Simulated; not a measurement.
Theory: DFT PBE, scalar-relativistic, plane waves, PAW, and for the lanthanide a 4f-in-core norm-conserving potential. Settings: cutoff 690 eV, Γ-centred meshes spaced at most about 0.3 Å⁻¹, and about 0.25 Å⁻¹ or finer for metals (2π included), Gaussian smearing. Spin is collinear in cells that carry moments; the others ran without spin or lost their moments.

Each guess is relaxed in cell and atoms at zero pressure, on a coarse mesh first where it starts far from rest and then on a converged one. The steps can't lower the symmetry of the start, but it can rise. Energies are static (0 K, no zero-point motion).

Two unrelaxed guesses for HoNbTe₃:

A.

```xyz
5
Lattice="5.2069 0.0000 0.0000 0.0000 5.2069 0.0000 0.0000 0.0000 5.2069" Properties=species:S:1:pos:R:3 pbc="T T T"
Ho    0.0000    0.0000    0.0000
Nb    2.6035    2.6035    2.6035
Te    0.0000    2.6035    2.6035
Te    2.6035    0.0000    2.6035
Te    2.6035    2.6035    0.0000
```

B.

```xyz
10
Lattice="7.1492 0.0000 0.0000 -3.5746 6.1914 0.0000 0.0000 0.0000 5.9879" Properties=species:S:1:pos:R:3 pbc="T T T"
Ho    0.0000    4.1276    4.4909
Ho    3.5746    2.0638    1.4970
Nb    0.0000    0.0000    0.0000
Nb    0.0000    0.0000    2.9939
Te    0.0000    2.0853    1.4970
Te    5.3433    1.0426    4.4909
Te    1.7687    5.1487    1.4970
Te    3.5746    4.1061    4.4909
Te   -1.7687    5.1487    1.4970
Te    1.8059    1.0426    4.4909
```

Question: Do they relax into the same structure? If not, which is lower?

Answer: No. B ends lower, by 0.33 eV/atom. A: Pm-3m at 28.2 Å³/atom → Pm-3m (cubic perovskite type) at 31.8 Å³/atom; B: P6_3/mmc at 26.5 Å³/atom → P6_3/mmc at 28.6 Å³/atom. Counting Te atoms around Ho and Nb (those within 1.25 times the shortest such distance or 1.15 times the sum of covalent radii, 1.27 where that leaves under three; a plus sign parts nearer from farther groups), the end of A has Ho 12, Nb 6 and the end of B has Ho 6+6, Nb 6. End of A. Conventional cell: a = 5.417 Å. Ho is surrounded by 12 Te at 3.83 Å; around Nb lie 6 Te at 2.71 Å; around Te lie 2 Nb at 2.71 Å, 4 Ho at 3.83 Å and 8 Te at 3.83 Å. End of B. Conventional cell: a = 7.743 Å, c = 5.499 Å. Ho has 6 Te at 3.38 Å and 6 Te at 3.88 Å; Nb is surrounded by 2 Nb at 2.75 Å and 6 Te at 2.85 Å; Te has 2 Nb at 2.85 Å, 2 Ho at 3.38 Å, 2 Te at 3.42 Å, 4 Te at 3.71 Å and 2 Ho at 3.88 Å.

Ends held by symmetry can be saddle points. Spin–orbit coupling, which can matter for Te, is left out. The magnetic state reached may not be the lowest. Some structure types and database cells were kept out of the candidates from the start, so a known form may be missing.

The lanthanide is trivalent by construction, without f bands, f moments or other valences.
